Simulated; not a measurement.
The calculation used DFT PBE, scalar-relativistic, plane waves, PAW. Settings: cutoff 420 eV, Γ-centred meshes spaced at most about 0.3 Å⁻¹, and about 0.25 Å⁻¹ or finer for metals (2π included), Gaussian smearing. No spin polarisation.

These are static total energies at zero pressure.

Question: Which of these relaxed structures of Yb2Sn3 is the lowest in energy?
A.

```
CELL_PARAMETERS angstrom
5.25192 0.00000 0.00000
-2.62596 4.54829 0.00000
0.00000 0.00000 6.28747
ATOMIC_POSITIONS crystal
Yb 0.66667 0.33333 0.50000
Yb 0.33333 0.66667 0.00000
Sn 0.00000 0.00000 0.73692
Sn 0.00000 0.00000 0.26308
Sn 0.66667 0.33333 0.00000
```

B.

```
CELL_PARAMETERS angstrom
5.17709 0.00000 0.00000
-2.58854 4.48349 0.00000
0.00000 0.00000 6.43388
ATOMIC_POSITIONS crystal
Yb 0.33333 0.66667 0.84260
Yb 0.66667 0.33333 0.15740
Sn 0.00000 0.00000 0.00000
Sn 0.33333 0.66667 0.36011
Sn 0.66667 0.33333 0.63989
```

Answer: B. The other, A, lies 32 meV/atom higher. Forms: B P-3m1; A P-6m2. Counting all near atoms (those within 1.25 times the shortest distance at each site; a plus sign parts nearer from farther groups; a slash parts the counts of unlike sites): B has Yb 11, Sn 11/6+6; A has Yb 8/3+6, Sn 1+10/11. Both come from invented guesses. The lowest form computed isn't among them: it has space group P-1 (No. 2), 29.4 Å³/atom and lies 81 meV/atom below the best shown.

The 4f shell of Yb is treated without a Hubbard U. Cells relaxed within their symmetry can be saddle points. Some structure types and database cells were kept out of the candidates from the start, so a known form may be missing.
